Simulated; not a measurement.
# VF2: the cost of one run

Method: reference: DFT r2SCAN+U, plane waves, PAW, scalar-relativistic, collinear spin.

## (1) The structure to begin with

Symmetry: P4_2/mnm, No. 136, tetragonal system. The conventional cell has a = 4.912 Å, b = 4.912 Å, c = 3.229 Å, α = 90.00°, β = 90.00°, γ = 90.00°. Around V (site symmetry mmm) lie 6 F at 2.11 Å. F (site symmetry m2m) is surrounded by 3 V at 2.11 Å.

As a file:

```
V F
1.0
     4.91182    0.00000    0.00000
     0.00000    4.91182    0.00000
     0.00000    0.00000    3.22879
V F
2 4
Direct
  0.00000 0.00000 0.00000
  0.50000 0.50000 0.50000
  0.30400 0.30400 0.00000
  0.69600 0.69600 0.00000
  0.80400 0.19600 0.50000
  0.19600 0.80400 0.50000
```

## (2) Reference

File input.yaml:

```yaml
crystal:
  lattice:
    - [4.91181536, 0.0, 0.0]
    - [0.0, 4.91181536, 0.0]
    - [0.0, 0.0, 3.22879006]
  atoms:
    - { symbol: V, position: [0.0, 0.0, 0.0], spin: 2.3 }
    - { symbol: V, position: [0.5, 0.5, 0.5], spin: 2.3 }
    - { symbol: F, position: [0.304, 0.304, 0.0] }
    - { symbol: F, position: [0.696, 0.696, 0.0] }
    - { symbol: F, position: [0.804, 0.196, 0.5] }
    - { symbol: F, position: [0.196, 0.804, 0.5] }
kpoints:
  mp_grid: { grid: [4, 4, 6], shift: [0, 0, 0] }
magnetization:
  spin_polarized: true
scf:
  occupations: { method: gaussian, width: 0.0108 }
hamiltonian:
  pseudopotentials: { kind: paw }
  xc: r2scan
  hubbard:
    projectors: all-electron-ortho-atomic
    sites: [{ species: V, l: d, u_eff: 3.27 }]
basis:
  ecutwfc: 500
output:
  forces: true
  stress: true
  eigenvalues: true
```

Launch:

```bash
dft run input.yaml --threads 1 --pin off --max-ram 2560MiB --backend cpu --events-out ev --progress --plain --runs-dir out
```

Q: Estimate wall time and peak memory on 1 thread of Arm Neoverse V1, shared host.

About 47 s, with a peak of 0.8 GiB.
